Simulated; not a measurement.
Here is an unrelaxed guess for LaI3.

```cif
data_structure
_symmetry_space_group_name_H-M 'Fm-3m'
_symmetry_Int_Tables_number 225
_cell_length_a 8.7409
_cell_length_b 8.7409
_cell_length_c 8.7409
_cell_angle_alpha 90.000
_cell_angle_beta 90.000
_cell_angle_gamma 90.000
_cell_volume 667.83
loop_
_atom_site_label
_atom_site_type_symbol
_atom_site_symmetry_multiplicity
_atom_site_Wyckoff_symbol
_atom_site_fract_x
_atom_site_fract_y
_atom_site_fract_z
_atom_site_occupancy
La1 La 4 b 0.50000 0.00000 0.00000 1
I1 I 4 a 0.00000 0.00000 0.00000 1
I2 I 8 c 0.25000 0.75000 0.75000 1
```

The calculation used an electronic-structure code, DFT PBE, scalar-relativistic, plane waves, PAW. Cutoff 420 eV; k points 4×4×4 on the computed 4-atom cell (Γ-centred); Gaussian smearing, width 0.10 eV; no spin polarisation.

Formation energies are uncorrected and refer to the elements' standard structures at the same level.

Problem. How far from equilibrium is it?

Solution. The pressure is -4.3 GPa (it wants to contract), the largest force is 0.00 eV/Å (symmetry fixes the atoms), and the energy is −0.97 eV/atom against the elements. The shortest distance is 3.78 Å.

Problem. How much does it gain on relaxing, and where does it end?

Solution. Relaxing gains about 0.11 eV/atom in 8 ionic steps and ends at −1.081 eV/atom on the finer mesh. The symmetry stays Fm-3m (No. 225). The end has the BiF3 (D0_3) type. The volume per atom shrinks by 16.7 %, from 41.7 to 34.8 Å³. The shortest distance goes from 3.78 Å (La–I and I–I) to 3.56 Å (La–I and I–I). Conventional cell: a = 8.224 Å. La has 8 I at 3.56 Å and 6 I at 4.11 Å; I on a site of symmetry m-3m has 8 I at 3.56 Å and 6 La at 4.11 Å; I on a site of symmetry -43m has 4 I at 3.56 Å, 4 La at 3.56 Å and 6 I at 4.11 Å.

The last run used a 6×6×6 mesh for its 4-atom cell and Gaussian smearing of 0.02 eV. These runs have no spin–orbit coupling, which can matter for I. The reference form of I is held partly by dispersion forces, which this level lacks. The relaxation can't lower the symmetry of the start. A structure relaxed within its symmetry needn't be a true minimum.

Wall times with 4 atoms in the input, where recorded: PBE single point, 1.9 s; PBE cell relaxation (2 runs), 7.8 to 8.7 s each. They ran on one thread of Intel Xeon 6975P-C (Granite Rapids). Launch command: `dft run input.yaml --threads 1 --pin off --max-ram 2560MiB --backend cpu --events-out ev --progress --plain --runs-dir out`. This isn't a like-for-like benchmark. The hosts were shared with other jobs. The program was a development build.
